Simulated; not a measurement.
Theory: DFT PBE, scalar-relativistic, plane waves, PAW. Settings: cutoff 420 eV, Γ-centred meshes spaced at most about 0.3 Å⁻¹, and about 0.25 Å⁻¹ or finer for metals (2π included), Gaussian smearing. No spin polarisation in the final relaxations.

These are static total energies at zero pressure. All come from trial cells, and lower structures may exist.

Question: These unrelaxed guesses for LiAgC are each relaxed within their symmetry. Order them by the energy at which they end, lowest first.
1.

```
CELL_PARAMETERS angstrom
4.10881 0.00000 0.00000
-2.05440 3.55833 0.00000
0.00000 0.00000 6.25386
ATOMIC_POSITIONS crystal
Li 0.00000 0.00000 0.50000
Li 0.00000 0.00000 0.00000
Ag 0.66667 0.33333 0.25000
Ag 0.33333 0.66667 0.75000
C 0.66667 0.33333 0.75000
C 0.33333 0.66667 0.25000
```

2.

```
CELL_PARAMETERS angstrom
3.15474 0.00000 0.00000
-1.57737 2.73208 0.00000
0.00000 0.00000 4.37387
ATOMIC_POSITIONS crystal
Li 0.00000 0.00000 0.01287
Ag 0.66667 0.33333 0.74931
C 0.33333 0.66667 0.23782
```

3.

```
CELL_PARAMETERS angstrom
3.34708 0.00000 0.00000
0.00000 3.34708 0.00000
0.00000 0.00000 4.01052
ATOMIC_POSITIONS crystal
Li 0.50000 0.50000 0.50000
Ag 0.00000 0.00000 0.00000
C 0.00000 0.00000 0.50000
```

4.

```
CELL_PARAMETERS angstrom
3.85937 0.00000 0.00000
-1.92969 3.34231 0.00000
0.00000 0.00000 7.32220
ATOMIC_POSITIONS crystal
Li 0.33333 0.66667 0.25000
Li 0.66667 0.33333 0.75000
Ag 0.00000 0.00000 0.00000
Ag 0.00000 0.00000 0.50000
C 0.33333 0.66667 0.75000
C 0.66667 0.33333 0.25000
```

Answer: 3 (ends in P4/mmm, 0 meV/atom), 2 (ends in P-6m2, 60 meV/atom), 1 (ends in P6_3/mmc, 70 meV/atom), 4 (ends in P6_3/mmc, 143 meV/atom). Even the lowest end lies +0.97 eV/atom against the elements.

The k mesh leaves some 4 meV/atom of noise in the energy of each metallic cell. Cells relaxed within their symmetry can be saddle points. Some candidate types were left out of the draw beforehand, so a known form may be missing.

Time and hardware: 4 of the runs behind this (PBE cell relaxation; inputs of 3 to 6 atoms) took 42 to 65 s of wall time each, on one thread of Arm Neoverse V1. Launch command: `dft run input.yaml --threads 1 --pin off --max-ram 2560MiB --backend cpu --events-out ev --progress --plain --runs-dir out`. The hosts were shared with other jobs. The program was a development build.
